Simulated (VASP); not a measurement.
# Sn (Im-3m) in VASP: single point with PBE

Aim: the single point of Sn with PBE.

Everything below comes from runs of VASP 6.6.1. Logs are shortened: lines on timing, memory, paths and dates and some standing lists are left out, and cuts for length are marked.

## (1) The crystal as given

It takes space group Im-3m (No. 229, cubic). Conventional cell: a = 3.806 Å, b = 3.806 Å, c = 3.806 Å, α = 90.00°, β = 90.00°, γ = 90.00°. Sn (site symmetry m-3m) has 8 Sn at 3.30 Å as nearest neighbours.

This isn't the form of Sn at room conditions, which is tetragonal (white tin).

## (2) Single point, PBE

Contents of INCAR:

```
ALGO     = Fast           # electronic algorithm
EDIFF    = 1E-6           # SCF threshold, eV
ENCUT    = 520            # plane-wave cutoff, eV
GGA      = PE             # functional
ISIF     = 2              # what is computed and relaxed
ISMEAR   = -1             # smearing method
LASPH    = T              # aspherical terms in the spheres
LCHARG   = T              # write CHGCAR
LELF     = T              # ELF
LREAL    = F              # projectors in reciprocal space
LVHAR    = T            
LWAVE    = F              # write WAVECAR
NBANDS   = 13             # bands
NELM     = 100            # most SCF steps
PREC     = Accurate       # precision mode
SIGMA    = 0.03           # smearing width, eV
```

Contents of KPOINTS:

```
k-points
0
Gamma
  15 15 15
```

Contents of POSCAR:

```
Sn
1.0
   -1.9031242745      1.9031242745      1.9031242745
    1.9031242745     -1.9031242745      1.9031242745
    1.9031242745      1.9031242745     -1.9031242745
Sn
1
Direct
    0.0000000000      0.0000000000      0.0000000000
```

Potentials or basis: VASP PAW PBE potentials, release 64 (Sn_d).

Command:

```
cat potpaw_PBE.64/Sn_d/POTCAR > POTCAR
mpirun -np 1 vasp_std > vasp.out
```

OUTCAR:

```text
EDIFF = 1E-6
   ENCUT = 520
   GGA = PE
   ISIF = 2
   ISMEAR = -1
   LASPH = T
   LREAL = F
   NELM = 100
   PREC = Accurate

 ion  position               nearest neighbor table
   1  0.000  0.000  0.000-

  LATTYP: Found a body centered cubic cell.
 ALAT       =     3.8062485490

  Lattice vectors:

 A1 = (  -1.9031242745,   1.9031242745,   1.9031242745)
 A2 = (   1.9031242745,  -1.9031242745,   1.9031242745)
 A3 = (   1.9031242745,   1.9031242745,  -1.9031242745)

Analysis of symmetry for initial positions (statically):
=====================================================================
 Subroutine PRICEL returns:
 Original cell was already a primitive cell.

 Routine SETGRP: Setting up the symmetry group for a
 body centered cubic supercell.

 Subroutine GETGRP returns: Found 48 space group operations
 (whereof 48 operations were pure point group operations)
 out of a pool of 48 trial point group operations.

The static configuration has the point symmetry O_h .

Analysis of symmetry for dynamics (positions and initial velocities):
=====================================================================
 Subroutine PRICEL returns:
 Original cell was already a primitive cell.

 Routine SETGRP: Setting up the symmetry group for a
 body centered cubic supercell.

 Subroutine GETGRP returns: Found 48 space group operations
 (whereof 48 operations were pure point group operations)
 out of a pool of 48 trial point group operations.

The dynamic configuration has the point symmetry O_h .

 Subroutine INISYM returns: Found 48 space group operations
 (whereof 48 operations are pure point group operations),
 and found     1 'primitive' translations

----------------------------------------------------------------------------------------

                                     Primitive cell

  volume of cell :      27.5716

  direct lattice vectors                    reciprocal lattice vectors
    -1.903124275  1.903124275  1.903124275     0.000000000  0.262725880  0.262725880
     1.903124275 -1.903124275  1.903124275     0.262725880  0.000000000  0.262725880
     1.903124275  1.903124275 -1.903124275     0.262725880  0.262725880  0.000000000

  length of vectors
     3.296307937  3.296307937  3.296307937     0.371550503  0.371550503  0.371550503

  position of ions in fractional coordinates (direct lattice)
     0.000000000  0.000000000  0.000000000

  ion indices of the primitive-cell ions
   primitive index   ion index
                 1           1

----------------------------------------------------------------------------------------

 KPOINTS: k-points

Automatic generation of k-mesh.
 Grid dimensions read from file:
 generate k-points for:   15   15   15

 Generating k-lattice:

  Cartesian coordinates                     Fractional coordinates (reciprocal lattice)
     0.000000000  0.017515059  0.017515059     0.066666667  0.000000000  0.000000000
     0.017515059  0.000000000  0.017515059     0.000000000  0.066666667  0.000000000
     0.017515059  0.017515059  0.000000000     0.000000000  0.000000000  0.066666667

  Length of vectors
     0.024770034  0.024770034  0.024770034

  Shift w.r.t. Gamma in fractional coordinates (k-lattice)
     0.000000000  0.000000000  0.000000000

 Subroutine IBZKPT returns following result:
 ===========================================

 Found    120 irreducible k-points:

 Following reciprocal coordinates:
            Coordinates               Weight
  0.000000  0.000000  0.000000      1.000000
  0.066667  0.000000  0.000000     12.000000
  0.133333  0.000000  0.000000     12.000000
  0.200000  0.000000  0.000000     12.000000
  0.266667  0.000000  0.000000     12.000000
  0.333333  0.000000  0.000000     12.000000
[... 16 lines left out ...]
  0.333333  0.200000  0.000000     48.000000
  0.400000  0.200000  0.000000     24.000000
 [... further k-points ...]
   k-points           NKPTS =    120   k-points in BZ     NKDIM =    120   number of bands    NBANDS=     13
   number of dos      NEDOS =    301   number of ions     NIONS =      1
   total plane-waves  NPLWV =  21952
   dimension x,y,z NGX =    28 NGY =   28 NGZ =   28
   dimension x,y,z NGXF=    56 NGYF=   56 NGZF=   56
   ions per type =               1
   NGX,Y,Z   is equivalent  to a cutoff of  14.12, 14.12, 14.12 a.u.
   NGXF,Y,Z  is equivalent  to a cutoff of  28.24, 28.24, 28.24 a.u.
 SYSTEM =  unknown system
   PREC   = accura    normal or accurate (medium, high low for compatibility)
   ISTART =      0    job   : 0-new  1-cont  2-samecut
   ICHARG =      2    charge: 1-file 2-atom 10-const
   ISPIN  =      1    spin polarized calculation?
   LNONCOLLINEAR =      F non collinear calculations
   LSORBIT =      F    spin-orbit coupling
   LASPH  =      T    aspherical Exc in radial PAW
   ENCUT  =  520.0 eV  38.22 Ry    6.18 a.u.   6.13  6.13  6.13*2*pi/ulx,y,z
   NELM   =    100;   NELMIN=  2; NELMDL= -5     # of ELM steps
   EDIFF  = 0.1E-05   stopping-criterion for ELM
   LREAL  =      F    real-space projection
   EDIFFG = 0.1E-04   stopping-criterion for IOM
   NSW    =      0    number of steps for IOM
   IBRION =     -1    ionic relax: 0-MD 1-quasi-New 2-CG
   NFREE  =      0    steps in history (QN), initial steepest desc. (CG)
   ISIF   =      2    stress and relaxation
   ISYM   =      2    0-nonsym 1-usesym 2-fastsym
   POTIM  = 0.5000    time-step for ionic-motion
   TEBEG  =    0.0;   TEEND  =   0.0 temperature during run
   PSTRESS=    0.0 pullay stress
   NELECT =      14.0000    total number of electrons
   NUPDOWN=      -1.0000    fix difference up-down
   EMIN   =  10.00;   EMAX   =-10.00  energy-range for DOS
   EFERMI =   0.00;   METHOD = LEGACY
   ISMEAR =    -1;   SIGMA  =   0.03  broadening in eV -4-tet -1-fermi 0-gaus
   EFERMI_NEDOS =   21; number of points for ismear=-14 and -15
   IALGO  =     68    algorithm
   IMIX   =      4    mixing-type and parameters
     AMIX     =   0.40;   BMIX     =  1.00
     AMIX_MAG =   1.60;   BMIX_MAG =  1.00
  volume/ion in A,a.u.               =      27.57       186.06
  Fermi-wavevector in a.u.,A,eV,Ry     =   1.306062  2.468099 23.208780  1.705797
  Thomas-Fermi vector in A             =   2.436889
   LORBIT       =      0    0 simple, 1 ext, 2 COOP (PROOUT), +10 PAW based schemes
   GGA     = PE    functional components
   LHFCALC =     F    Hartree Fock is set to
   AEXX    =    0.0000 exact exchange contribution
   IVDW    =     0    specifies the selected vdW correction
   LEPSILON=     F    determine dielectric tensor
   LRPA    =     F    only Hartree local field effects (RPA)
 non-spin polarized calculation
 RMM-DIIS sequential band-by-band and
  energy-cutoff  :      520.00
  volume of cell :       27.57
 maximum number of plane-waves:       767
 NGX is ok and might be reduce to    28
   NGX = 13   NGY = 13   NGZ = 13

 number of electron      13.9999996 magnetization

 Free energy of the ion-electron system (eV)
  ---------------------------------------------------
  ext. energy  EPLUGINS =         0.00000000
  ---------------------------------------------------
  free energy    TOTEN  =        -3.77166675 eV

  energy without entropy =       -3.76887781  energy(sigma->0) =       -3.77027228

 E-fermi :   7.9320     XC(G=0): -10.3014

 val. band max:        7.9266242324   @ k =   0.2667   0.0667   0.0000
 cond. band min:       7.9345970515   @ k =   0.2000   0.2000   0.2000
 fundamental gap:      0.0079728192
 Fermi energy:         7.9320085086

 k-point     1 :       0.0000    0.0000    0.0000
  band No.  band energies     occupation
      1     -13.6424      2.00000
      2     -13.6424      2.00000
      3     -13.6424      2.00000
      4     -13.5101      2.00000
      5     -13.5101      2.00000
      6      -3.0653      2.00000
      7      15.7544      0.00000
      8      15.7544      0.00000
      9      15.7544      0.00000
     10      20.0044      0.00000
     11      20.0048      0.00000
     12      20.0129      0.00000
     13      20.5449      0.00000

 k-point     2 :       0.0667    0.0000    0.0000
  band No.  band energies     occupation
      1     -13.6442      2.00000
      2     -13.6395      2.00000
      3     -13.6334      2.00000
      4     -13.5122      2.00000
      5     -13.5103      2.00000
      6      -2.9696      2.00000
      7      14.9138      0.00000
      8      15.3727      0.00000
      9      15.6308      0.00000
     10      18.9228      0.00000
     11      19.1886      0.00000
     12      19.7788      0.00000
     13      21.0681      0.00000

 k-point     3 :       0.1333    0.0000    0.0000
  band No.  band energies     occupation
      1     -13.6495      2.00000
      2     -13.6321      2.00000
      3     -13.6079      2.00000
      4     -13.5178      2.00000
      5     -13.5111      2.00000
      6      -2.6822      2.00000
      7      13.0591      0.00000
      8      14.5432      0.00000
      9      15.2773      0.00000
     10      17.9514      0.00000
     11      18.3108      0.00000
     12      19.6215      0.00000
     13      21.4338      0.00000
[... 305 lines left out ...]
 k-point    23 :       0.3333    0.2000    0.0000
  band No.  band energies     occupation
      1     -13.6600      2.00000
      2     -13.5958      2.00000
      3     -13.5292      2.00000
      4     -13.5208      2.00000
      5     -13.4634      2.00000
      6       1.4074      2.00000
      7       5.0295      2.00000
      8       8.1553      0.00117
      9      12.2264      0.00000
     10      17.5122      0.00000
     11      19.8643      0.00000
     12      21.5549      0.00000
     13      22.5926      0.00000

 k-point    24 :       0.4000    0.2000    0.0000
  band No.  band energies     occupation
      1     -13.6607      2.00000
      2     -13.5944      2.00000
      3     -13.5304      2.00000
      4     -13.5170      2.00000
      5     -13.4608      2.00000
      6       2.0136      2.00000
      7       4.2764      2.00000
      8       8.0176      0.10921
      9      12.1421      0.00000
     10      17.4472      0.00000
     11      20.5048      0.00000
     12      21.5918      0.00000
     13      21.7245      0.00000

 [... further k-points ...]
[... 5 lines left out ...]
  --------------------------------------------------------------------------------------
  -------------------------------------------------------------------------------------
  Total        0.0087874      0.0087874      0.0087874     -0.0000000      0.0000000     -0.0000000
  in kB        0.5106313      0.5106313      0.5106313     -0.0000000      0.0000000     -0.0000000
  external PRESSURE =       0.5106313 kB  Pullay stress =       0.0000000 kB

 VOLUME and BASIS-vectors are now :
 -----------------------------------------------------------------------------
  energy-cutoff  :      520.00
  volume of cell :       27.57
      direct lattice vectors                 reciprocal lattice vectors
    -1.903124275  1.903124275  1.903124275     0.000000000  0.262725880  0.262725880
     1.903124275 -1.903124275  1.903124275     0.262725880  0.000000000  0.262725880
     1.903124275  1.903124275 -1.903124275     0.262725880  0.262725880  0.000000000

 POSITION                                       TOTAL-FORCE (eV/Angst)
 -----------------------------------------------------------------------------------
      0.00000      0.00000      0.00000         0.000000      0.000000      0.000000
 -----------------------------------------------------------------------------------
    total drift:                               -0.000000     -0.000000     -0.000000

  FREE ENERGIE OF THE ION-ELECTRON SYSTEM (eV)
  ---------------------------------------------------
  free  energy   TOTEN  =        -3.7716667463 eV

  energy  without entropy=       -3.7688778069  energy(sigma->0) =       -3.77027228
```

It took 20 s on 1 thread of Intel Xeon 6975P-C (Granite Rapids), shared host; peak memory 0.18 GiB.

Results:

* Free energy: -3.7717 eV
* Pressure: 0.1 GPa
* Band gap on the k mesh: none (metal or under the smearing width)
